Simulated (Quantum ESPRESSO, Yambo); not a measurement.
# Excitons of P (puckered monolayer): kernels and approximations, part 2 of 5

Aim: follow the lowest exciton of P (puckered monolayer) as the mesh is refined.

Quantum ESPRESSO 7.5 and Yambo 5.3.0; PBE and many-body steps on it, plane waves. Known limits of the many-body steps: not at the basis limit; bindings not settled in the k mesh.

So far. Step 4 (Screening and self-energy, 4×6×1 mesh, 70 bands …): The gap on the mesh goes from 0.91 eV to 1.95 eV, a correction of +1.05 eV. Step 5 (Empty states on the mesh, 4×6×1 mesh, 35 bands): On this mesh the gap is 0.908 eV.

**7. Excitons**

Optical absorption needs the electron-hole interaction, solved here in a basis of vertical transitions on the mesh.

This step: Bethe-Salpeter equation on PBE with a scissors shift, plane waves, norm-conserving pseudopotentials.

File bse2.in:

```
optics
bss
bse
em1s
dipoles
rim_cut
rim_w
RandQpts= 3000000
RandGvec= 100 RL
CUTGeo= "slab z"
RandGvecW= 9 RL
Chimod= "HARTREE"
BSKmod= "SEX"
BSEmod= "resonant"
BSSmod= "d"
BSENGexx= 20 Ry
BSENGBlk= 4 Ry
% BSEQptR
 1 | 1 |
%
% BSEBands
 9 | 12 |
%
% BEnRange
 0 | 4 | eV
%
% BDmRange
 0.05 | 0.05 | eV
%
BEnSteps= 81
% BLongDir
 1 | 0 | 0 |
%
% BndsRnXs
 1 | 35 |
%
NGsBlkXs= 4 Ry
% LongDrXs
 1 | 1 | 0 |
%
% KfnQP_E
 1.046 | 1.0 | 1.0 |
%
WRbsWF
FFTGvecs= 30 Ry
```

Run with:

```sh
$ OMP_NUM_THREADS=2 mpirun -n 4 yambo -F bse2.in -J bse2 -C bse2 > bse2.log
```

What it wrote:

```text
 Yambo, version 5.3.0

 [02] CORE Variables Setup
 =========================

  [... cell, symmetries and grids as in the set-up ...]

  [02.05] Energies & Occupations
  ==============================

  [X] === General ===
  [X] Electronic Temperature                        :  0.000000  0.000000 [eV K]
  [X] Bosonic    Temperature                        :  0.000000  0.000000 [eV K]
  [X] Finite Temperature mode                       : no
  [X] El. density                                   :  0.93433E+23 [cm-3]
  [X] Fermi Level                                   : -0.738122 [eV]

  [X] === Gaps and Widths ===
  [X] Conduction Band Min                           :  0.907577 [eV]
  [X] Valence Band Max                              :  0.000000 [eV]
  [X] Filled Bands                                  :  10
  [X] Empty Bands                                   :   11   35
  [X] Direct Gap                                    :  0.907577 [eV]
  [X] Direct Gap localized at k                     :  1
  [X] Indirect Gap                                  :  0.907577 [eV]
  [X] Indirect Gap between kpts                     :  1  1
  [X] Last valence band width                       :  1.926594 [eV]
  [X] 1st conduction band width                     :  1.893679 [eV]

 [03] Transferred momenta grid and indexing
 ==========================================

 [BZ sampling] Q-grid is User defined and/or read from the database

 IBZ Q-points                                      :  12
 BZ  Q-points                                      :  24

 K/Q-points units:
 rlu = crystal or reduced units; cc = cartesian coordinates; iku = interal k-units

 Q [ 1]         [rlu]:  0.000000  0.000000  0.000000
 Q [ 2]         [rlu]:  0.000000  0.166667  0.000000
 Q [ 3]         [rlu]:  0.000000  0.333333  0.000000
 Q [ 4]         [rlu]:  0.000000 -0.500000  0.000000
 Q [ 5]         [rlu]:  0.250000  0.000000  0.000000
 Q [ 6]         [rlu]:  0.250000  0.166667  0.000000
 Q [ 7]         [rlu]:  0.250000  0.333333  0.000000
 Q [ 8]         [rlu]:  0.250000 -0.500000  0.000000
 Q [ 9]         [rlu]: -0.500000  0.000000  0.000000
 Q [10]         [rlu]: -0.500000  0.166667  0.000000
 Q [11]         [rlu]: -0.500000  0.333333  0.000000
 Q [12]         [rlu]: -0.500000 -0.500000  0.000000

  [03.01] X + BSE indexes
  =======================

   [03.01.01] Sigma indexes
   ========================

 [04] Coloumb potential Random Integration (RIM)
 ===============================================

 Performing RIM of v_slab

  [04.01] RIM initialization
  ==========================

  * Diagonal components only detected *

  8 x (sBL volume)        :  0.057239 [a.u.]
  sBZ random points       :  3000000
  Points outside the sBZ  :  24001885
  RL volume               :  0.171717 [a.u.]
  Integrated volume       :  0.171704 [a.u.]

  [04.02] RIM integrals
  =====================

  Gamma point sphere radius             :  0.043794 [a.u.]
  Points outside the sphere             :  2398561
  [Int_sBZ(q=0) 1/q^2]*(Vol_sBZ)^(-1/3) =:  7.478278
                                 should be <:  7.795600

  Summary of Coulomb integrals for non-metallic bands |Q|[au] RIM/Bare

  Q [1] 0.100000E-4 0.959295 * Q [2] 0.167704 0.969706
  Q [5] 0.179641 1.015017 * Q [6] 0.245755 1.037514
  Q [3] 0.335408 1.021483 * Q [9] 0.359283 1.032099
  Q [7] 0.380486 1.024586 * Q [10] 0.396496 1.028720
  Q [11] 0.491511 1.019802 * Q [4] 0.503112 1.015568
  Q [8] 0.534222 1.015050 * Q [12] 0.618228 1.012660
  Non-periodic chartesian directions : none
  Optical renormalization            :  26.45617 [au]
  Polarizability dimension           : length

 [05] Coloumb potential CutOffslab
 =================================

 Cut directionsZ
 Slab Cutoff:Z
 Symmetry test passed : yes

 [06] External/Internal QP corrections
 =====================================

 [QP_apply] Action to be applied: USER defined scissor

  [06.01]  QP corrections report
  ==============================

  [K+QP] === General ===
[...]
[08] Static Dielectric Matrix
 =============================

 [WR./bse2//ndb.em1s]------------------------------------------------------------
  Brillouin Zone Q/K grids (IBZ/BZ)                :  12  24  12  24
  RL vectors                                       :   4039 [WF]
  Coulomb cutoff potential                         : slab z
  Electronic Temperature                           :  0.000000 [K]
  Bosonic    Temperature                           :  0.000000 [K]
  Static diel. fun.  energies                      : Perdew, Burke & Ernzerhof(X)+Perdew, Burke & Ernzerhof(C)
  wavefunctions                                    : Perdew, Burke & Ernzerhof(X)+Perdew, Burke & Ernzerhof(C)
  Global Gauge                                     : length
  X matrix size                                    :  189
  X band range                                     :    1   35
  X e/h energy range                               : -1.000000 -1.000000 [eV]
  X Time ordering                                  : T
  X Hxc Kernel                                     : HARTREE
  X Drude frequency                                :  0.000000  0.000000
  X poles                                          :  100.0000 [o/o]
  RL vectors in the sum                            :   4039
  [r,Vnl] included                                 : yes
  Field direction                                  :  0.707107E-5  0.707107E-5   0.00000
  BZ energy Double Grid                            : no
  BZ energy DbGd points                            : 0
  BZ Q point size factor                           : -1.000000
  X Optical Averaged directions                    : none

 [09] Bethe Salpeter Equation driver
 ===================================

 [WARNING] Coulomb cutoff at q=0. Default/Suggested Lkind= bar

  [09.01] Bethe Salpeter Equation @q1
  ===================================

   [09.01.01] Transition pre-analysis @q1
   ======================================

   [09.01.02] Transition Groups build-up @q1
   =========================================

   [BSK] Transition groups (total):  24
   [BSK] Size (resonant):   96
   [BSK]         (total):   96
   [BSK] N. of matrices :  1

   [09.01.03] Loading Dipoles @q1
   ==============================

   [09.01.04] Independent Particles properties @q1
   ===============================================

   Optical renormalization       :  26.45617 [a.u.]
   Polarizability dimension      : length

   ==========================================================

   [BSE] Exchange components :  2205
   [BSE] Correlation components :   189   745

    [09.01.05.01] RIM-W interpolation
    =================================

    [WARNING] RIM-W works only for 2D semiconductors with slab cutoff
    Found compatible q grid: 2D
    q_min[ 1 ]:  0.250000  0.000000  0.000000 [rlu]
     0.250000  0.000000  0.000000 [iku]
    q_min[ 2 ]:  0.000000  0.166667  0.000000 [rlu]
     0.000000  0.166667  0.000000 [iku]
    G-vectors :   9
    G-vectors loaded:   83
    Number of interpolated frequencies:  1

    Evaluating coefficients q = 0

    [09.01.05.02] RIM-W integrals
    =============================

    8 x (sBL volume)        :  0.057239 [a.u.]
    sBZ random points       :  3000000
    Points outside the sBZ  :  24001885
    RL volume               :  0.171717 [a.u.]
    Integrated volume       :  0.171704 [a.u.]

    [09.01.05.03] RIM integrals
    ===========================

    Comparison between head Wc = W - v averages: < Wc > [au] RIM-W/RIM

     < -Wc [Q = 1] > 0.427479E-1 0.650168E-4 * < -Wc [Q = 2] > 0.006926 0.006786
     < -Wc [Q = 3] > 0.001373 0.001353 * < -Wc [Q = 4] > 0.476820E-3 0.472533E-3
     < -Wc [Q = 5] > 0.006336 0.006157 * < -Wc [Q = 6] > 0.003078 0.002930
     < -Wc [Q = 7] > 0.979361E-3 0.956511E-3 * < -Wc [Q = 8] > 0.394758E-3 0.390257E-3
     < -Wc [Q = 9] > 0.001182 0.001157 * < -Wc [Q = 10] > 0.900368E-3 0.881113E-3
     < -Wc [Q = 11] > 0.484336E-3 0.474286E-3 * < -Wc [Q = 12] > 0.247696E-3 0.243390E-3

    Comparison between head Wc = W - v averages: < Wc > [au] RIM-W/RIM

     < -Wc [G = 1,G`=0] > 0.427479E-1 0.650168E-4 * < -Wc [G = 2,G`=0] >-0.001653 0.000000
     < -Wc [G = 3,G`=0] >-0.001653 0.000000 * < -Wc [G = 4,G`=0] > 0.172488E-4  0.00000
     < -Wc [G = 5,G`=0] > 0.172488E-4  0.00000 * < -Wc [G = 6,G`=0] > 0.111975E-3  0.00000
     < -Wc [G = 7,G`=0] > 0.111975E-3  0.00000 * < -Wc [G = 8,G`=0] >-0.630834E-8  0.00000
     < -Wc [G = 9,G`=0] >-0.643910E-8  0.00000

    [09.01.05.04] Screened interaction header I/O
    =============================================

    [09.01.05.05] Main kernel loop
    ==============================

    [09.01.05.06] Wave-Function Phases
    ==================================

    [BSE] WF phases found       :  72.91667 [o/o]

   [09.01.06] BSE solver(s) @q1
   ============================

   [09.01.07] Diago Solver @q1
   ===========================

 [12] Game Over & Game summary
```

Numbers from this step:

| Item | Value |
| --- | --- |
| transitions in the window | 96 |
| direct gap of the transition levels | 1.954 eV |
| lowest state | 1.091 eV |
| first strong exciton (over a fiftieth of the strongest listed) | 1.091 eV |
| binding of the lowest state below the direct gap | 0.8625 eV |

The lowest state lies at 1.091 eV, 0.863 eV under the direct gap.

Lines within 3 meV are set at the lowest of them, and the highest group, which the list may cut short, is left out. Exciton lines, with heights relative to the strongest:

| position (eV) | strength, relative |
| --- | --- |
| 1.091 | 100 |
| 1.554 | 0.0 |
| 1.560 | 33 |
| 1.843 | 0.0 |
| 2.159 | 0.0 |
| 2.215 | 0.0 |
| 2.320 | 0.0 |
| 2.332 | 0.0 |
| 2.732 | 0.0 |
| 2.758 | 0.0 |
| 2.788 | 0.0 |
| 2.916 | 4.1 |
| 2.952 | 0.0 |
| 2.964 | 0.0 |
| 2.985 | 0.0 |
| 3.006 | 0.0 |
| 3.014 | 0.0 |
| 3.021 | 1.1 |
| 3.029 | 0.2 |
| 3.038 | 17 |
| 3.042 | 0.1 |
| 3.118 | 0.0 |
| 3.151 | 0.0 |

Sheet polarisability (bohr); field along x; broadening 0.05 eV; transition window only. Limits: finite bands, cutoff and mesh; exciton not shown settled in the k mesh. Im polarisability of the sheet against photon energy; read off at these points:

| photon energy (eV) | BSE | no electron-hole interaction |
| --- | --- | --- |
| 0.00 | 0.305 | 0.0948 |
| 0.10 | 0.364 | 0.104 |
| 0.20 | 0.443 | 0.115 |
| 0.30 | 0.553 | 0.127 |
| 0.45 | 0.818 | 0.150 |
| 0.55 | 1.12 | 0.169 |
| 0.65 | 1.65 | 0.193 |
| 0.75 | 2.67 | 0.221 |
| 0.85 | 5.12 | 0.258 |
| 0.95 | 13.5 | 0.304 |
| 1.10 | 116 | 0.404 |
| 1.20 | 21.4 | 0.503 |
| 1.30 | 7.86 | 0.645 |
| 1.40 | 6.53 | 0.865 |
| 1.50 | 17.7 | 1.23 |
| 1.55 | 38.8 | 1.51 |
| 1.60 | 24.9 | 1.92 |
| 1.75 | 3.27 | 5.13 |
| 1.85 | 1.73 | 16.2 |
| 1.95 | 1.13 | 83.0 |
| 2.05 | 0.837 | 19.1 |
| 2.15 | 0.679 | 7.97 |
| 2.25 | 0.594 | 10.4 |
| 2.40 | 0.559 | 63.2 |
| 2.50 | 0.599 | 11.5 |
| 2.60 | 0.723 | 4.04 |
| 2.70 | 1.04 | 2.12 |
| 2.80 | 2.04 | 1.36 |
| 2.90 | 7.42 | 0.983 |
| 3.05 | 21.8 | 0.715 |
| 3.15 | 7.39 | 0.638 |
| 3.25 | 2.78 | 0.617 |
| 3.35 | 1.73 | 0.656 |
| 3.45 | 2.38 | 0.790 |
| 3.55 | 3.69 | 1.13 |
| 3.70 | 15.1 | 3.75 |
| 3.75 | 19.0 | 8.00 |
| 3.80 | 12.2 | 16.7 |
| 3.90 | 3.02 | 12.7 |
| 4.00 | 2.09 | 10.0 |

**8. Triplet (no exchange term)**

bse3.in, as its differences from bse2.in of step 7:

```diff
@@ -15,3 +15,3 @@
 BSSmod= "d"
-BSENGexx= 20 Ry
+BSENGexx= 1 RL
 BSENGBlk= 4 Ry
```

Run with:

```sh
$ OMP_NUM_THREADS=2 mpirun -n 4 yambo -F bse3.in -J bse3,bse2_W -C bse3 > bse3.log
```

What it wrote:

```text
 Yambo, version 5.3.0

 [02] CORE Variables Setup
 =========================

  [... cell, symmetries and grids as in the set-up ...]

  [02.05] Energies & Occupations
  ==============================

  [X] === General ===
  [X] Electronic Temperature                        :  0.000000  0.000000 [eV K]
  [X] Bosonic    Temperature                        :  0.000000  0.000000 [eV K]
  [X] Finite Temperature mode                       : no
  [X] El. density                                   :  0.93433E+23 [cm-3]
  [X] Fermi Level                                   : -0.738122 [eV]

  [X] === Gaps and Widths ===
  [X] Conduction Band Min                           :  0.907577 [eV]
  [X] Valence Band Max                              :  0.000000 [eV]
  [X] Filled Bands                                  :  10
  [X] Empty Bands                                   :   11   35
  [X] Direct Gap                                    :  0.907577 [eV]
  [X] Direct Gap localized at k                     :  1
  [X] Indirect Gap                                  :  0.907577 [eV]
  [X] Indirect Gap between kpts                     :  1  1
  [X] Last valence band width                       :  1.926594 [eV]
  [X] 1st conduction band width                     :  1.893679 [eV]

 [03] Transferred momenta grid and indexing
 ==========================================

 IBZ Q-points                                      :  12
 BZ  Q-points                                      :  24

 K/Q-points units:
 rlu = crystal or reduced units; cc = cartesian coordinates; iku = interal k-units

 Q [ 1]         [rlu]:  0.000000  0.000000  0.000000
 Q [ 2]         [rlu]:  0.000000  0.166667  0.000000
 Q [ 3]         [rlu]:  0.000000  0.333333  0.000000
[...]

 [12] Game Over & Game summary
[key lines of the parts left out:]
```

Hardware: 4 MPI ranks.

The lowest triplet lies at 1.031 eV; without spin-orbit coupling triplets are dark, so no spectrum is read.

**9. Empty states on the mesh, 6×8×1 mesh, 35 bands**

This step: Quantum ESPRESSO 7.5; DFT, PBE, plane waves, norm-conserving pseudopotentials.

File pw.in:

```
&control
  calculation = 'nscf'
  prefix = 'x'
  outdir = 'o'
  pseudo_dir = 'pseudo'
/
&system
  ibrav = 0
  nat = 4
  ntyp = 1
  ecutwfc = 36.0
  nbnd = 35
  force_symmorphic = .true.
/
&electrons
  conv_thr = 1e-9
  electron_maxstep = 80
  diago_full_acc = .true.
  diago_thr_init = 5e-6
/
ATOMIC_SPECIES
  P 30.974 P.upf
CELL_PARAMETERS angstrom
  4.6271599390 0.0000000000 0.0000000000
  0.0000000000 3.3043513630 0.0000000000
  0.0000000000 0.0000000000 14.0000000000
ATOMIC_POSITIONS crystal
  P 0.0887696182 0.0000000000 0.5752654040
  P 0.4112303818 0.5000000000 0.5752654040
  P 0.5887696182 0.5000000000 0.4247346300
  P 0.9112303818 0.0000000000 0.4247346300
K_POINTS automatic
  6 8 1 0 0 0
```

Run with:

```sh
$ OMP_NUM_THREADS=1 mpirun -n 8 pw.x -nk 4 -in pw.in > pw.out
```

What it wrote:

```text
[banner, memory and clock lines left out]
Program PWSCF v.7.5 starts

     Atomic positions and unit cell read from directory:
     o/x.save/

     Message from routine setup:
     using ibrav=0 with symmetry is DISCOURAGED, use correct ibrav instead

     bravais-lattice index     =            0
     lattice parameter (alat)  =       8.7441  a.u.
     unit-cell volume          =    1444.5260 (a.u.)^3
     number of atoms/cell      =            4
     number of atomic types    =            1
     number of electrons       =        20.00
[...]
11.7131  11.9175  12.6474

          k = 0.0000 0.1750 0.0000 (  5272 PWs)   bands (ev):

[...]
12.0675  12.1479  12.5027

          k = 0.0000 0.3501 0.0000 (  5250 PWs)   bands (ev):

[...]
4.6798   4.9532   5.4411   6.5048   6.5996   7.1688   7.5440   8.0948
     9.8542  10.1446  10.5539  10.9763  11.1443  11.2504  11.3712  11.7003
    12.1720  12.2694  12.7536

          k = 0.0000 0.5251 0.0000 (  5304 PWs)   bands (ev):

     [... further k-points ...]

     highest occupied, lowest unoccupied level (ev):    -0.7381    0.1695

     XML data file, pseudopotentials, collected wavefunctions
```

Run time: 3.5 s. Hardware: 8 MPI ranks; peak memory 0.47 GiB.

This step gave:

```yaml
gap: 0.9076 eV
k_of_the_valence_top: 0, 0, 0
k_of_the_conduction_bottom: 0, 0, 0
least_direct_gap: 0.9076 eV
k_points_computed: 20
lowest_point_of_the_top_converged_band_above_the_valence_top: 12.72 eV
```

On this mesh the gap is 0.908 eV.

**10. Conversion and set-up**

This step: Yambo 5.3.0; conversion and set-up on PBE, plane waves, norm-conserving pseudopotentials.

Run with:

```sh
$ (cd o/x.save; p2y > p2y.log; mv SAVE ../..); yambo > setup.log
```

What it wrote:

```text
 Yambo, version 5.3.0

 [02] CORE Variables Setup
 =========================

  [02.01] Unit cells
  ==================

  Cell kind             :  Unknown
  Atoms in the cell     :  P
  number of P  atoms    :   4

  List of atomic masses
  Mass of P     :  30.97400

  List of atomic coordinates    : [cc]
  P1       :   0.77621   0.00000  15.21932  order 1
  P2       :   3.59583   3.12216  15.21932  order 2
  P3       :   5.14824   3.12216  11.23685  order 3
  P4       :   7.96786   0.00000  11.23685  order 4

  Alat factors          :   8.74407   6.24432  26.45617 [a.u.]
[...]
K/Q-points units:
 rlu = crystal or reduced units; cc = cartesian coordinates; iku = interal k-units

 Q [ 1]         [rlu]:  0.000000  0.000000  0.000000
 Q [ 2]         [rlu]:  0.000000  0.125000  0.000000
 Q [ 3]         [rlu]:  0.000000  0.250000  0.000000
[...]
Q [ 8]         [rlu]:  0.166667  0.250000  0.000000
 Q [ 9]         [rlu]:  0.166667  0.375000  0.000000
 Q [10]         [rlu]:  0.166667 -0.500000  0.000000
     [... 8 further rows ...]
 Q [19]         [rlu]: -0.500000  0.375000  0.000000
 Q [20]         [rlu]: -0.500000 -0.500000  0.000000

  [03.01] X indexes
  =================

   [03.01.01] Sigma indexes
   ========================

 [06] Game Over & Game summary
```

(Part 2 of 5 ends here.)

[Paths, hosts, dates, memory and timing lines, banners, echoed tables and standing remarks are left out of the program output.]

[Logs are printed without paths, hosts, clocks, repeated set-up lines and the standing remarks that a program may print on its own settings, such as how far it seeks lower states.]

[Runs of the session that timed out or met a known fault of the program may be left out.]

[Hosts, paths, dates, database ids (printed as entryN), source tags and the programs' standing remarks are cut or masked in the printed files.]
